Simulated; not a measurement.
## Two states of AlCrF6

```
Al Cr F
1.0
    -0.00924    5.59146   -0.02947
     5.60762   -0.00924    0.01807
     2.78540    2.81359   -4.27281
Al Cr F
1 1 6
Direct
  0.97803 0.98335 0.04082
  0.43966 0.47376 0.03569
  0.25446 0.25204 0.98318
  0.21030 0.74878 0.99878
  0.76850 0.73760 0.00951
  0.77084 0.25057 0.98113
  0.23602 0.17957 0.56475
  0.75916 0.77450 0.45544
```

Method: PBE; PAW, plane waves to 420 eV, 4×4×4 (shifted by 0.5, 0, 0 steps) mesh, fermi-dirac occupations (width 0.0189 eV), atoms fixed.

State A: Cr2 up (collinear spin). State B: no moments (no spin polarisation).

Question: Which state is lower, and how do they differ?

Answer: State A is lower by 283.0 meV an atom at zero smearing; in free energy at this smearing B lies +279.8 meV an atom from A.

```tsv
state	free energy (meV/atom)	largest moment in a small sphere (μB)	net moment (μB/cell)	gap on mesh (eV)	pressure (GPa)	largest force (eV/Å)
A	0.0	2.37	3.00	0.57	-12.2	2.94
B	279.8	0.00	0.00	metal	-12.6	2.64
```

Origin: a cell with some sites substituted, so it need not be a known compound. Caveats: an odd or shifted mesh can miss the band edges, so this level's true gap may be smaller; atoms or cell far from equilibrium; odd electron count without spin polarisation, so a magnetic state may lie lower; the Fermi level lies in a narrow band between gaps, which spin or distortion may split; the k mesh is coarse if the cell is a metal.

Of two timed runs behind this (inputs of 8 atoms), the shorter needed 60 s of wall time and the longer 64 s, on one thread (processor not recorded). The program was a development build.
